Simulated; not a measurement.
All numbers below come from DFT PBE, scalar-relativistic, plane waves, PAW. All cells share a 420 eV cutoff and Γ-centred k meshes spaced at most about 0.3 Å⁻¹ (2π included). No spin polarisation in the final relaxations.

These are static total energies at zero pressure. All come from trial cells, and lower structures may exist.

Task: Order these relaxed structures of AlIn3N4 by energy, lowest first, with the energy over the lowest of them.
A.

```cif
data_structure
_symmetry_space_group_name_H-M 'Cmmm'
_symmetry_Int_Tables_number 65
_cell_length_a 6.4640
_cell_length_b 9.1499
_cell_length_c 3.2342
_cell_angle_alpha 90.000
_cell_angle_beta 90.000
_cell_angle_gamma 90.000
_cell_volume 191.29
loop_
_atom_site_label
_atom_site_type_symbol
_atom_site_symmetry_multiplicity
_atom_site_Wyckoff_symbol
_atom_site_fract_x
_atom_site_fract_y
_atom_site_fract_z
_atom_site_occupancy
Al1 Al 2 c 0.50000 0.00000 0.50000 1
In1 In 4 e 0.25000 0.75000 0.00000 1
In2 In 2 d 0.00000 0.00000 0.50000 1
N1 N 4 g 0.73445 0.00000 0.00000 1
N2 N 4 j 0.50000 0.77036 0.50000 1
```

B.

```cif
data_structure
_symmetry_space_group_name_H-M 'P4/mmm'
_symmetry_Int_Tables_number 123
_cell_length_a 3.2477
_cell_length_b 3.2477
_cell_length_c 9.1417
_cell_angle_alpha 90.000
_cell_angle_beta 90.000
_cell_angle_gamma 90.000
_cell_volume 96.43
loop_
_atom_site_label
_atom_site_type_symbol
_atom_site_symmetry_multiplicity
_atom_site_Wyckoff_symbol
_atom_site_fract_x
_atom_site_fract_y
_atom_site_fract_z
_atom_site_occupancy
Al1 Al 1 b 0.00000 0.00000 0.50000 1
In1 In 1 a 0.00000 0.00000 0.00000 1
In2 In 2 h 0.50000 0.50000 0.26103 1
N1 N 2 g 0.00000 0.00000 0.27114 1
N2 N 1 d 0.50000 0.50000 0.50000 1
N3 N 1 c 0.50000 0.50000 0.00000 1
```

Result: A (0 meV/atom), B (15 meV/atom). Forms: A Al and In ordered on rock salt sites, Cmmm; B Al and In ordered on rock salt sites, P4/mmm. Counting N atoms around Al and In (those within 1.25 times the shortest such distance or 1.15 times the sum of covalent radii; a plus sign parts nearer from farther groups): A has Al 6, In 6; B has Al 2+4, In 6. Even the lowest lies +0.08 eV/atom against the elements.

Cells relaxed within their symmetry can be saddle points. Some types were kept out of the candidates beforehand, so the set may lack a known form.

Of two of the runs behind this (PBE cell relaxation; inputs of 8 atoms), the shorter took 78 s of wall time and the longer 3.7 min, on one thread of Arm Neoverse V2. Launch command: `dft run input.yaml --threads 1 --pin off --max-ram 2560MiB --backend cpu --events-out ev --progress --plain --runs-dir out`. The hosts were shared with other jobs. The program was a development build.
